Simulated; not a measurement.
A relaxed cell of Hf₃SnTe₈ is given with its symmetry left out. The cell was found from a structure generator's guess, not taken from experiment.

Method: DFT PBE, scalar-relativistic, plane waves, PAW. Cutoff 420 eV, Γ-centred mesh, Gaussian smearing, no spin polarisation.

```
CELL_PARAMETERS angstrom
7.29260 -4.04957 0.00000
7.29260 4.04957 0.00000
-0.00605 0.00000 7.01514
ATOMIC_POSITIONS crystal
Hf 0.00000 0.00000 0.00000
Hf 0.24665 0.75335 0.50000
Hf 0.75335 0.24665 0.50000
Sn 0.50000 0.50000 0.00000
Te 0.87841 0.87841 0.33053
Te 0.37889 0.37889 0.35459
Te 0.11572 0.64148 0.82780
Te 0.64148 0.11572 0.82780
Te 0.88428 0.35852 0.17220
Te 0.35852 0.88428 0.17220
Te 0.12159 0.12159 0.66947
Te 0.62111 0.62111 0.64541
```

Energies over the elements count from the elements' standard structures at the same level, with no fitted energy shifts. The references include grey tin.

(1) What space group does it have?

(2) How far does it lie from the elements in energy?

(3) Is it a metal?

Answers

(1) C2/m (No. 12). Conventional cell: a = 14.585 Å, b = 8.099 Å, c = 7.015 Å, β = 90.0°. Around Hf on a site of symmetry 2/m lie 6 Te at 2.88–2.92 Å; Hf on a site of symmetry 2 has 6 Te at 2.89–2.92 Å; Sn is surrounded by 6 Te at 3.02–3.05 Å; around Te on a site of symmetry m lie 3 Hf at 2.92 Å; 2 more sites not described.

(2) −0.62 eV/atom.

(3) Yes, bands cross the Fermi level on the 6×6×6 mesh.

The last run used a 6×6×6 mesh for its 12-atom cell and Gaussian smearing of 0.10 eV. No dispersion correction is applied, so the spacing and binding between layers, chains or molecules are poorly described. These runs have no spin–orbit coupling, which can matter for Hf and Te. The reference form of Te is held partly by dispersion forces, which this level lacks. Symmetry constrained the relaxation, so the result can be a saddle point. Another cell of Hf3SnTe8 relaxed alike, in P-3m1, lies 15 meV/atom lower, so this cell isn't the stable form at this level.

Wall times with 12 atoms in the input, where recorded: PBE single point, 12 s; PBE cell relaxation (2 runs), 76 to 78 s each. They ran on 4 threads of Arm Neoverse V2 or Intel Xeon 6975P-C (Granite Rapids). Launch command: `dft run input.yaml --threads 4 --pin off --max-ram 8192MiB --backend cpu --events-out ev --progress --plain --runs-dir out`. Each time covers all that its run computed. The hosts were shared, and the program was a development build.
